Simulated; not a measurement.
# SiC (wurtzite type): a relaxation

The task is a relaxation on SiC (wurtzite type). The structure is shown as the input types it.

Program: an electronic-structure code. Level of theory: DFT, PBE, PAW with the program's default frozen-core files, scalar-relativistic. These are calculated values, not measurements.

## 1. The structure to begin with

The structure is hexagonal, space group P6_3mc (No. 186). The conventional cell has a = 3.060 Å, b = 3.060 Å, c = 4.988 Å, α = 90.00°, β = 90.00°, γ = 120.00°. Si (site symmetry 3m) is surrounded by 4 C at 1.87 to 1.88 Å. C (site symmetry 3m) has 4 Si at 1.87 to 1.88 Å as nearest neighbours.

As a file:

```xyz
4
Lattice="3.0603 0.0000 0.0000 -1.5302 2.6503 0.0000 0.0000 0.0000 4.9883" Properties=species:S:1:pos:R:3 pbc="T T T"
Si    0.0000    1.7669    0.0000
Si    1.5302    0.8834    2.4942
C     0.0000    1.7669    1.8756
C     1.5302    0.8834    4.3698
```

## 2. The calculation

File input.yaml:

```yaml
crystal:
  lattice:
    - [3.0603147428, 0.0, 0.0]
    - [-1.5301573714, 2.6503103108, 0.0]
    - [0.0, 0.0, 4.9883130308]
  atoms:
    - { symbol: Si, position: [0.3333333333, 0.6666666667, 0.0] }
    - { symbol: Si, position: [0.6666666667, 0.3333333333, 0.5] }
    - { symbol: C, position: [0.3333333333, 0.6666666667, 0.376] }
    - { symbol: C, position: [0.6666666667, 0.3333333333, 0.876] }
kpoints:
  mp_grid: { grid: [12, 12, 7] }
scf:
  occupations: { method: fermi_dirac, width: 1.0 }
  max_iter: 100
hamiltonian:
  xc: pbe
  pseudopotentials: { kind: paw }
output:
  forces: true
  stress: true
relax:
  f_tol: 0.005
  max_steps: 40
  cell: {}
```

On the command line:

```
> dft run input.yaml --threads 3 --pin off --max-ram 8192MiB --backend cpu --events-out ev --progress --plain --runs-dir out
```

What happens when this is run?

The run converged and reported no error. That alone doesn't make the input a sound one.

In the input, scf.occupations.width is 1.0. A smearing of this width stands for electrons at many thousands of kelvin; it empties bonding states and fills antibonding ones. A Fermi-Dirac width of 1 eV is an electron temperature of 11600 K.

Run again and compare: set scf.occupations.width to 0.02.

Time and hardware: of two timed runs behind this (inputs of 4 atoms), the shorter took 6.4 s of wall time and the longer 9 s, on 3 threads of Intel Xeon 6975P-C (Granite Rapids). The hosts were shared, and the program was a development build.
